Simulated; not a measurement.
Electronic bands of the HfN (1 0 0) slab, simulated with the program.

Miller indices refer to the conventional cell of Fm-3m (No. 225), a = 4.548 Å, b = 4.548 Å, c = 4.548 Å, α = 90.00°, β = 90.00°, γ = 90.00°.

The slab has 5 planes, was cut to end in HfN at the top (+c) and HfN at the bottom, and its atoms stand where a relaxation without spin-orbit coupling left them. Listed are levels within 1.2 eV of the Fermi level, the 22 nearest at most. Weights are Löwdin projections on the datasets' atomic orbitals, as shares of the full norm: they are low for levels that spill into the vacuum or into shells that a dataset lacks. Two planes next to each face count as outer, 4 of 5 in all, so a level spread evenly over the slab has a weight near 0.80.

```
CELL_PARAMETERS angstrom
3.21578 0.00000 0.00000
0.00000 3.21578 0.00000
0.00000 0.00000 24.09559
ATOMIC_POSITIONS crystal
Hf 0.00000 0.00000 0.31621
N 0.50000 0.50000 0.30752
Hf 0.50000 0.50000 0.40520
N 0.00000 0.00000 0.40645
Hf 0.00000 0.00000 0.50000
N 0.50000 0.50000 0.50000
Hf 0.50000 0.50000 0.59480
N 0.00000 0.00000 0.59355
Hf 0.00000 0.00000 0.68379
N 0.50000 0.50000 0.69248
```

These are results of an electronic-structure code, DFT PBE, scalar-relativistic, plane waves, PAW, not measurements.

Settings: cutoff 420 eV, Γ-centred mesh 11×11×1 on the computed 10-atom cell, Gaussian smearing of 0.10 eV; no spin polarisation. A dipole correction removes the field between periodic images along c.

Command
```bash
dft run input.yaml --threads 2 --pin off --max-ram 5632MiB --backend cpu --events-out ev --progress --plain --runs-dir out
```

2.2 min on 2 threads of Arm Neoverse V1 (shared host), peak memory 1 GiB

Levels at X (0.500, 0.000), in eV from the Fermi level, with weights (averaged over levels within 1.5 meV, which needn't be degenerate by symmetry):
```json
{"level": "1.001", "outer two planes of both faces": "0.92"}
```

Levels at Γ (0.000, 0.000), in eV from the Fermi level, with weights (averaged over levels within 1.5 meV, which needn't be degenerate by symmetry):
```json
{"level": "-0.999", "levels within 1.5 meV": "1", "outer two planes of both faces": "1.00"}
{"level": "-0.398", "levels within 1.5 meV": "1", "outer two planes of both faces": "0.76"}
{"level": "0.058", "levels within 1.5 meV": "2", "outer two planes of both faces": "0.72"}
{"level": "0.258", "levels within 1.5 meV": "1", "outer two planes of both faces": "0.82"}
{"level": "0.758", "levels within 1.5 meV": "1", "outer two planes of both faces": "0.72"}
```

Levels at M (0.500, 0.500), in eV from the Fermi level, with weights (averaged over levels within 1.5 meV, which needn't be degenerate by symmetry):
```
level  levels within 1.5 meV  outer two planes of both faces
1.084                      2                            0.66
```

Bands cross the Fermi level. With 5 planes the outer ones are most of the slab, so weights don't single out surface states. The work function of the top face is 2.33 eV. In a slab this thin the states of the two faces can couple and split. Spin-orbit coupling is left out, which matters for the bands of heavy elements. Spin polarisation was left out, and a magnetic state may lie lower.
